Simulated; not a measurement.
## Two states of GdGa

```
Gd Ga
1.0
     2.16535    3.75049    0.00000
    -2.16535    3.75049    0.00000
     0.00000    0.00000    5.23347
Gd Ga
2 2
Direct
  0.33330 0.33340 0.25000
  0.66660 0.66670 0.75000
  0.00000 0.00000 0.00000
  0.00000 0.00000 0.50000
```

Method: PBE; PAW, plane waves to 420 eV, 6×6×5 Γ-centred mesh, gaussian occupations (width 0.0476 eV), atoms fixed.

State A: Gd1 up, Gd2 down (collinear spin). State B: Gd1 up, Gd2 up (collinear spin).

**Question.** Which state is lower, and how do they differ?

**Answer.** State B is lower by 11.0 meV an atom at zero smearing.

| state | free energy (meV/atom) | largest moment in a small sphere (μB) | net moment (μB/cell) | gap on mesh (eV) | pressure (GPa) | largest force (eV/Å) |
| --- | --- | --- | --- | --- | --- | --- |
| A | 11.4 | 6.99 | 0.00 | metal | 19.2 | 0.00 |
| B | 0.0 | 7.02 | 14.87 | metal | 18.9 | 0.00 |

Origin: a known structure type with other elements, at an estimated volume, so it need not be a known compound. Caveats: atoms or cell far from equilibrium; f shells without a U or exact exchange are poorly placed.

Cost: of two timed runs behind this (inputs of 4 atoms), the shorter took 3.3 min of wall time and the longer 6.5 min, on one thread (processor not recorded). Launch command: `dft run input.yaml --threads 1 --pin off --max-ram 2560MiB --backend cpu --events-out ev --progress --plain --runs-dir out`. The program was a development build.
